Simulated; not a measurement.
The cell is an ordered 8-atom cell of InGa3N4 on the zincblende lattice (I-42m); cell and atoms were relaxed with r2SCAN. It is tetragonal, I-42m (No. 121); conventional cell a = 4.629 Å, c = 9.201 Å, 12.32 Å³ an atom. Ga has 4 N at 1.97 Å; N has 3 Ga at 1.95–1.97 Å and 1 In at 2.14 Å; Ga has 4 N at 1.95 Å; In has 4 N at 2.14 Å.

```
Ga N In
1.0
    -2.31463    2.31463    4.60060
     2.31463   -2.31463    4.60060
     2.31463    2.31463   -4.60060
Ga N In
3 4 1
Direct
  0.75000 0.25000 0.50000
  0.50000 0.50000 0.00000
  0.25000 0.75000 0.50000
  0.13536 0.59968 0.00000
  0.86464 0.86464 0.46432
  0.59968 0.13536 0.00000
  0.40032 0.40032 0.53568
  0.00000 0.00000 0.00000
```

3 runs of the program on this cell differ in the functional (and in the settings that go with it). Levels are in eV from each run's valence top; v1 is the last filled band, c1 the first empty one.

Run A, mean stress +5.5 GPa (compression positive):
```
point     v4     v3     v2     v1    c1    c2
    Γ  -2.54  -0.10   0.00   0.00  1.01  3.28
    X  -1.05  -0.92  -0.67  -0.66  3.98  4.13
    P  -1.32  -1.16  -0.70  -0.70  4.44  4.80
```

Run B, mean stress 0.0 GPa (compression positive):
```
point     v4     v3     v2     v1    c1    c2
    Γ  -2.60  -0.10   0.00   0.00  1.37  3.67
    X  -1.09  -0.94  -0.69  -0.68  4.48  4.63
    P  -1.36  -1.19  -0.71  -0.71  4.92  5.32
```

Run C, mean stress -0.5 GPa (compression positive):
```
point     v4     v3     v2     v1    c1    c2
    Γ  -2.73  -0.10   0.00   0.00  2.15  4.33
    X  -1.15  -0.99  -0.73  -0.72  5.32  5.50
    P  -1.42  -1.24  -0.76  -0.76  5.83  6.19
```

Question: Match the runs to PBE, r2SCAN, HSE06.

Answer: A is PBE, B is r2SCAN, C is HSE06. In order of the gap: PBE 1.01, r2SCAN 1.37, HSE06 2.15 eV. The stress vanishes for r2SCAN, which relaxed the cell.

These are computed values for a spin-unpolarised cell that may be hypothetical; none is a measurement.

No spin-orbit coupling is included; it can move band edges with weight on the heavy atoms by tenths of an eV.

The program warns that its thresholds are loose for a hybrid's stress.

The meshes of the hybrids are coarse, so their gaps aren't converged to the digits shown.

Wall-clock times with 8 atoms in the input: PBE band structure, 15 s; r2SCAN single point, 24 s; PBE relaxation, 62 s; r2SCAN relaxation, 63 s; HSE06 single point, 1.8 min. They ran on 4 threads of Arm Neoverse V1. Launch command: `dft run input.yaml --threads 4 --pin off --max-ram 6451MiB --backend cpu --events-out ev --progress --plain --runs-dir out`. This isn't a like-for-like benchmark. The hosts were shared, and the program was a development build.
